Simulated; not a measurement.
# ThCr2Si2-type LaNi₂P₂

Method: PBE with spin–orbit coupling; two-component spinors; PAW, 420 eV, 10×10×10 k-mesh, Gaussian smearing of 0.05 eV. The datasets are the program's generated set soft_2.

```
CELL_PARAMETERS angstrom
-2.00387 2.00387 4.84068
2.00387 -2.00387 4.84068
2.00387 2.00387 -4.84068
ATOMIC_POSITIONS crystal
La 0.00000 0.00000 0.00000
Ni 0.75000 0.25000 0.50000
Ni 0.25000 0.75000 0.50000
P 0.36859 0.36859 0.00000
P 0.63141 0.63141 0.00000
```

The start was a prototype's sites filled with these elements; the Crystallography Open Database holds the compound in this structure.

Magnetic state: non-magnetic, site spin moments none.

Task: Which orbitals carry the states at the Fermi level, and how many states are there?

Result: Within 0.1 eV of it: Ni 3d 49 %, P 3p 24 %, La 5d 17 % (shares among the projected shells). The density of states at the Fermi level is about 2 states/eV per cell, averaged over 0.3 eV.

Density of states (tetrahedra, averaged over 0.4 eV; states/eV per cell of 5 atoms; energy in eV from the Fermi level; projections on Löwdin-orthogonalised atomic orbitals, summed over sites):

```tsv
E	total	Ni 3d	P 3p	La 4f j=7/2	La 5d	La 4f j=5/2
-5.65	2.5	0.4	1.4	0.0	0.2	0.0
-5.25	1.7	0.3	0.9	0.0	0.1	0.0
-4.85	2.7	0.6	1.6	0.0	0.2	0.0
-4.45	4.4	1.2	2.4	0.0	0.3	0.0
-4.05	5.6	2.3	2.6	0.0	0.4	0.0
-3.65	4.4	1.7	2.3	0.0	0.3	0.0
-3.25	2.7	1.7	0.5	0.0	0.3	0.0
-2.85	4.1	3.1	0.4	0.0	0.2	0.0
-2.45	7.7	6.6	0.3	0.0	0.4	0.0
-2.05	10.5	9.4	0.3	0.0	0.4	0.0
-1.65	7.7	6.7	0.2	0.0	0.4	0.0
-1.25	2.6	1.8	0.3	0.0	0.2	0.0
-0.85	5.5	3.8	0.7	0.0	0.7	0.0
-0.45	5.3	3.5	0.8	0.0	0.6	0.0
-0.05	2.1	1.0	0.5	0.1	0.3	0.0
0.35	2.1	0.7	0.7	0.1	0.3	0.1
0.75	2.5	0.7	0.8	0.1	0.5	0.1
1.15	1.8	0.4	0.5	0.2	0.4	0.1
1.55	1.6	0.2	0.3	0.2	0.4	0.2
1.95	3.8	0.3	0.3	0.8	0.6	1.1
2.35	9.8	0.4	0.3	2.0	1.0	5.2
2.75	19.1	0.5	0.4	10.4	1.4	5.7
3.15	5.5	0.2	0.4	3.0	0.8	0.7
3.55	4.3	0.2	0.7	1.3	1.1	0.5
3.95	4.7	0.2	0.7	0.7	1.7	0.3
4.35	4.9	0.2	0.9	0.4	2.2	0.2
4.75	4.2	0.2	0.8	0.2	2.0	0.1
5.15	3.2	0.1	0.5	0.1	1.4	0.0
```

The calculation's cell holds 57 valence electrons, an odd number. Without magnetic order each Kramers pair of bands takes two, so one stays part-filled and the crystal must be a metal. (Only strong correlation, outside this picture, could make a Mott insulator of it.)

The starting moments died out; a magnetic state reached from other starts isn't excluded.

Time and hardware: the run behind this (5 atoms in its input, 3 SCF iterations) took 6.9 min of wall time on 4 threads of Intel Xeon at 2.5 GHz (Skylake/Cascade Lake), with a peak memory of 2.8 GiB. Command: `dft run input.yaml --threads 4 --pin off --max-ram 8192MiB --backend cpu --events-out ev --progress --plain --runs-dir out`. The host was shared with other jobs. The program was a development build.
